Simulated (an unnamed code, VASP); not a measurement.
CdInO2 in VASP and in the unnamed code

```
Cd In O
1.0
     2.80265    1.63939    0.45597
     2.80265   -1.63939    0.45597
    -0.78088    0.00000   -6.86184
Cd In O
1 1 2
Cartesian
  0.0000 0.0000 0.0000
  2.4122 0.0000 -2.9750
  0.3663 0.0000 -2.1877
  4.4581 0.0000 -3.7622
```

Alike in both runs: functional PBE; k mesh 6 × 6 × 3; occupations fermi-dirac, width 0.0724 eV; no spin polarisation.

The unnamed code relaxed the structure, and its values are those at the end. VASP's run is a single point on that final structure, the one shown.

```csv
,VASP,unnamed code
version,VASP 6.6.1,unnamed code
potentials or method,"VASP PAW PBE potentials, release 64 (Cd, In_d, O)",PAW plane waves
plane-wave cutoff (eV),520,420
valence electrons in the cell,37,45
```

```tsv
	VASP	unnamed code	unnamed code less VASP
pressure (GPa)	5.6	5.0	-0.58
rms of the force components (eV/Å)	0.014	0.000	-0.0137
```

The two sets of potentials don't hold the same shells in valence.

Caveats: the k mesh is coarse (spacing up to 0.37 Å⁻¹), so the values aren't converged; an odd number of electrons without spin polarisation forces a metal; a magnetic or distorted state may lie lower.

Run times:

|  | VASP | unnamed code |
| --- | --- | --- |
| wall time | not given | 63 s |
| run on | 1 core | 2 threads |
| processor | Intel Xeon Platinum 8259CL (Skylake/Cascade Lake) | Arm Neoverse V2 |
| launch command | `mpirun -np 1 vasp_std > vasp.out` | `dft run input.yaml --threads 2 --pin off --max-ram 3584MiB --backend cpu --events-out ev --progress --plain --runs-dir out` |

Each run was timed once on a host shared with other jobs, which can slow it. The unnamed code's time covers its whole relaxation, of 34 steps. The unnamed code was a development build. These times show the scale of the cost.
